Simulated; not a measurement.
A relaxation computed with an electronic-structure code, from input to last step.

```yaml
crystal:
  lattice:
    - [3.8756130855, 0.0, 0.0]
    - [0.0, 3.8756130855, 0.0]
    - [0.0, 0.0, 3.8756130855]
  atoms:
    - { symbol: V, position: [0.0, 0.5, 0.5] }
    - { symbol: V, position: [0.5, 0.0, 0.5] }
    - { symbol: V, position: [0.5, 0.5, 0.0] }
    - { symbol: Sb, position: [0.0, 0.0, 0.0] }
basis:
  ecutwfc: 420
kpoints:
  mp_grid: { grid: [4, 4, 4] }
hamiltonian:
  xc: pbe
scf:
  occupations: { method: gaussian, width: 0.1 }
  lower_state_search: "off"
output:
  forces: true
  stress: true
  eigenvalues: true
relax:
  adjacent_minimum: "off"
  f_tol: 0.04
  max_steps: 70
  cell: { stress_tol: 0.4 }
```

```bash
dft run input.yaml --threads 1 --pin off --max-ram 2560MiB --backend cpu --events-out ev --progress --plain --runs-dir out
```

Method: DFT PBE, scalar-relativistic, plane waves, PAW.

Of 4 frames 4 are shown, positions in Å and forces in eV/Å; the SCF threshold varies from step to step. Steps run on the plane waves of an earlier cell, with a Pulay correction in the pressure. The basis is chosen afresh for the last frame, the zero of the energies, and at times for earlier ones too; energy and pressure step there, also at an unchanged geometry.

```xyz
4
Lattice="3.8756 0.0000 0.0000 0.0000 3.8756 0.0000 0.0000 0.0000 3.8756" Properties=species:S:1:pos:R:3:forces:R:3 pbc="T T T" step=1 free_energy_over_end_meV_per_atom=17.13 pressure_GPa=8.44
V     0.0000    1.9378    1.9378    0.0000    0.0000    0.0000
V     1.9378    0.0000    1.9378    0.0000    0.0000    0.0000
V     1.9378    1.9378    0.0000    0.0000    0.0000    0.0000
Sb    0.0000    0.0000    0.0000    0.0000    0.0000    0.0000
4
Lattice="3.9740 0.0000 0.0000 0.0000 3.9740 0.0000 0.0000 0.0000 3.9740" Properties=species:S:1:pos:R:3:forces:R:3 pbc="T T T" step=2 free_energy_over_end_meV_per_atom=7.48 pressure_GPa=-4.69
V     0.0000    1.9870    1.9870    0.0000    0.0000    0.0000
V     1.9870    0.0000    1.9870    0.0000    0.0000    0.0000
V     1.9870    1.9870    0.0000    0.0000    0.0000    0.0000
Sb    0.0000    0.0000    0.0000    0.0000    0.0000    0.0000
4
Lattice="3.9377 0.0000 0.0000 0.0000 3.9377 0.0000 0.0000 0.0000 3.9377" Properties=species:S:1:pos:R:3:forces:R:3 pbc="T T T" step=3 free_energy_over_end_meV_per_atom=0.41 pressure_GPa=-0.36
V     0.0000    1.9688    1.9688    0.0000    0.0000    0.0000
V     1.9688    0.0000    1.9688    0.0000    0.0000    0.0000
V     1.9688    1.9688    0.0000    0.0000    0.0000    0.0000
Sb    0.0000    0.0000    0.0000    0.0000    0.0000    0.0000
4
Lattice="3.9377 0.0000 0.0000 0.0000 3.9377 0.0000 0.0000 0.0000 3.9377" Properties=species:S:1:pos:R:3:forces:R:3 pbc="T T T" step=4 free_energy_over_end_meV_per_atom=0.00 pressure_GPa=-0.35
V     0.0000    1.9688    1.9688    0.0000    0.0000    0.0000
V     1.9688    0.0000    1.9688    0.0000    0.0000    0.0000
V     1.9688    1.9688    0.0000    0.0000    0.0000    0.0000
Sb    0.0000    0.0000    0.0000    0.0000    0.0000    0.0000
```

The start puts this composition into another compound's structure type, which needn't suit it. At the end the space group is Pm-3m (tolerance 0.05 Å).

The run took 6.5 s on 1 thread of Arm Neoverse V1, with other jobs on the host, peak memory 0.32 GiB.

The k mesh is coarse.